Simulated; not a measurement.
Relaxed sheet of Ta$_{2}$S$_{2}$N (a trial structure of the M2XT2 hcp type):

```xyz
5
Lattice="3.1265 0.0000 0.0000 -1.5632 2.7076 0.0000 0.0000 0.0000 36.3714" Properties=species:S:1:pos:R:3 pbc="T T F"
Ta    0.0000    1.8051   18.3246
Ta    1.5632    0.9025   15.6754
N     0.0000    0.0000   17.0000
S     0.0000    0.0000   19.9743
S     0.0000    0.0000   14.0257
```

Theory: DFT PBE+D3(BJ), scalar-relativistic, plane waves, PAW. Plane waves to 420 eV, a k mesh through Γ of 15×15×1 on the computed 5-atom cell and Gaussian smearing (0.10 eV); no spin polarisation. The sheet is isolated along c (Coulomb cut-off).

Atoms relax at each strain; stress is positive in compression. Unstrained: gap none (metal or semimetal), thickness 5.949 Å.

Q: How does it respond to biaxial strain of -4, -2, +2, +4, +7 %?

A:
```csv
strain (%),ΔE (meV/cell),σxx (N/m),σyy (N/m),gap,thickness (Å)
-4,332.7,17.20,17.20,none (metal or semimetal),6.098
-2,79.5,7.90,7.90,none (metal or semimetal),6.021
+2,75.9,-6.49,-6.49,none (metal or semimetal),5.878
+4,276.9,-11.32,-11.32,none (metal or semimetal),5.795
+7,759.8,-16.89,-16.89,none (metal or semimetal),5.672
```

Spin-orbit coupling is left out, which matters for the bands of heavy elements. Spin polarisation was left out, and a magnetic state may lie lower.

Wall time of the runs with 5 atoms in the input, where recorded: PBE+D3(BJ) relaxation (5 runs), 73 to 92 s each; PBE+D3(BJ) cell relaxation, 88 s. They ran on one thread (processor not recorded). This isn't a like-for-like benchmark. The program was a development build.
